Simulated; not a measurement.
Method: DFT PBE, scalar-relativistic, plane waves, PAW. Cutoff 420 eV, Γ-centred meshes of about 0.25 Å⁻¹ or finer for metals and 0.3 Å⁻¹ for insulators (2π included), Gaussian smearing. No spin polarisation.

Temperature and zero-point effects are left out.

Two relaxed structures of TeO:

A.

```
CELL_PARAMETERS angstrom
4.76444 0.00000 0.00000
0.00000 8.57176 0.00000
0.00000 0.00000 4.11052
ATOMIC_POSITIONS crystal
Te 0.22812 0.12340 0.25000
Te 0.77187 0.62340 0.25000
Te 0.77187 0.87660 0.75000
Te 0.22812 0.37660 0.75000
O 0.83528 0.08642 0.25000
O 0.16472 0.58642 0.25000
O 0.16472 0.91358 0.75000
O 0.83528 0.41358 0.75000
```

B.

```
CELL_PARAMETERS angstrom
8.12487 0.00000 0.00000
0.00000 4.13100 0.00000
0.00000 0.00000 4.71721
ATOMIC_POSITIONS crystal
Te 0.92055 0.75000 0.81389
Te 0.57945 0.25000 0.31389
Te 0.07945 0.25000 0.18611
Te 0.42055 0.75000 0.68611
O 0.70743 0.75000 0.98688
O 0.79257 0.25000 0.48688
O 0.29257 0.25000 0.01312
O 0.20743 0.75000 0.51312
```

Task: Which would you expect to be lower, and how large is the difference?

Result: B is lower, by 16 meV/atom. A has space group Pbcm (No. 57), 21.0 Å³/atom and a gap of 0.38 eV on its mesh; B has space group Pnma (No. 62), 19.8 Å³/atom and a gap of 0.17 eV. A and B both hold Te–Te chains. In A, Te has 1 O at 1.90 Å, 2 O at 2.75 Å, 1 O at 2.91 Å and 2 Te at 2.99 Å; O has 1 Te at 1.90 Å. In B, Te is surrounded by 1 O at 1.91 Å, 3 O at 2.73–2.78 Å and 2 Te at 3.00 Å; O is surrounded by 1 Te at 1.91 Å. Both come from trial cells of a structure search, whose lowest cell (Cmcm, 26.1 Å³/atom) lies 64 meV/atom below the lower of the two.

No dispersion correction is applied, so the spacing and binding between layers, chains or molecules are poorly described (Pbcm, Pnma), and this can change margins and order among such cells. These runs have no spin–orbit coupling, which can matter for Te. Kohn–Sham gaps at this level usually fall short of measured ones. The missing spin–orbit coupling can work the other way here. Small gaps are read on the mesh alone, and bands can cross between its points. Cells relaxed within their symmetry can be saddle points. Some structure types and database cells were kept out of the candidates from the start, so a known form may be missing.

Time and hardware: 3 of the runs behind this (PBE cell relaxation; inputs of 8 atoms) took 3.5 to 7.4 min of wall time each, on 1 to 4 threads of Arm Neoverse N1. Launch command of the longest: `dft run input.yaml --threads 4 --pin off --max-ram 10240MiB --backend cpu --events-out ev --progress --plain --runs-dir out`. The hosts were shared with other jobs. The program was a development build.
